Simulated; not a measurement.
**ZrGe₄Mo: competing structures**

Level of theory: DFT PBE, scalar-relativistic, plane waves, PAW. Settings: cutoff 420 eV, Γ-centred meshes spaced at most about 0.3 Å⁻¹, and about 0.25 Å⁻¹ or finer for metals (2π included), Gaussian smearing. No spin polarisation.

Energies over the elements count from the elements' standard structures at the same level, with no fitted energy shifts.

Temperature and zero-point effects are left out. Only the structures computed here compete, so a lower one can exist.

Invented guesses were relaxed alike, and ends that match in structure were merged. ΔE counts from the first row. Coordination counts Ge atoms around Mo and Zr (those within 1.25 times the shortest such distance or 1.15 times the sum of covalent radii, 1.27 where that leaves under three). The ends were matched against large subsets of the Crystallography Open Database and the Materials Project, so a missing match doesn't prove that a structure is unreported.

```tsv
#	reached from	type and space group	atoms	Å³/atom	coordination	ΔE (meV/atom)	gap on mesh (eV)	in databases
1	TaTiTe4 type (P-3m1)	P-3m1 (No. 164)	6	18.0	Zr 6, Mo 6	0	0.00	no match
2	TaWSe4 type (P-6m2)	P-6m2 (No. 187)	6	18.0	Zr 6, Mo 6	12	0.00	no match
3	ZrZnNi4 type (F-43m)	F-43m (No. 216)	6	18.0	Zr 12, Mo 12	405	0.00	no match
```

The lowest: Space group P-3m1 (No. 164), trigonal, a = 3.107 Å, c = 12.944 Å. Around Zr lie 6 Ge at 2.92 Å and 6 Zr at 3.11 Å; Ge on its first site has 3 Ge at 2.88 Å, 3 Zr at 2.92 Å and 6 Ge at 3.11 Å; around Ge on its second site lie 3 Mo at 2.63 Å, 3 Ge at 2.88 Å and 6 Ge at 3.11 Å; Mo has 6 Ge at 2.63 Å and 6 Mo at 3.11 Å. Its energy over the elements is 0.00 eV/atom. The formation energy is too near zero to say whether this cell lies below the elements. An observed structure of this formula, if there is one, may be missing.

```cif
data_structure
_symmetry_space_group_name_H-M 'P-3m1'
_symmetry_Int_Tables_number 164
_cell_length_a 3.1071
_cell_length_b 3.1071
_cell_length_c 12.9440
_cell_angle_alpha 90.000
_cell_angle_beta 90.000
_cell_angle_gamma 120.000
_cell_volume 108.22
loop_
_atom_site_label
_atom_site_type_symbol
_atom_site_symmetry_multiplicity
_atom_site_Wyckoff_symbol
_atom_site_fract_x
_atom_site_fract_y
_atom_site_fract_z
_atom_site_occupancy
Zr1 Zr 1 a 0.00000 0.00000 0.00000 1
Ge1 Ge 2 d 0.66667 0.33333 0.82233 1
Ge2 Ge 2 d 0.66667 0.33333 0.35150 1
Mo1 Mo 1 b 0.00000 0.00000 0.50000 1
```

The second: Space group P-6m2 (No. 187), hexagonal, a = 3.098 Å, c = 12.987 Å. Zr is surrounded by 6 Ge at 2.91 Å and 6 Zr at 3.10 Å; Ge on its first site is surrounded by 3 Ge at 2.87 Å, 3 Zr at 2.91 Å and 6 Ge at 3.10 Å; Ge on its second site is surrounded by 3 Mo at 2.65 Å, 3 Ge at 2.87 Å and 6 Ge at 3.10 Å; Mo is surrounded by 6 Ge at 2.65 Å and 6 Mo at 3.10 Å. Counting Ge atoms around Mo and Zr, the first and the second both have Zr 6, Mo 6. Cells relaxed within their symmetry can be saddle points.

```
CELL_PARAMETERS angstrom
3.09766 0.00000 0.00000
-1.54883 2.68265 0.00000
0.00000 0.00000 12.98736
ATOMIC_POSITIONS crystal
Zr 0.66667 0.33333 0.50000
Ge 0.33333 0.66667 0.67714
Ge 0.00000 0.00000 0.84958
Ge 0.00000 0.00000 0.15042
Ge 0.33333 0.66667 0.32286
Mo 0.66667 0.33333 0.00000
```

Some structure types and database cells were kept out of the candidates from the start, so a known form may be missing.
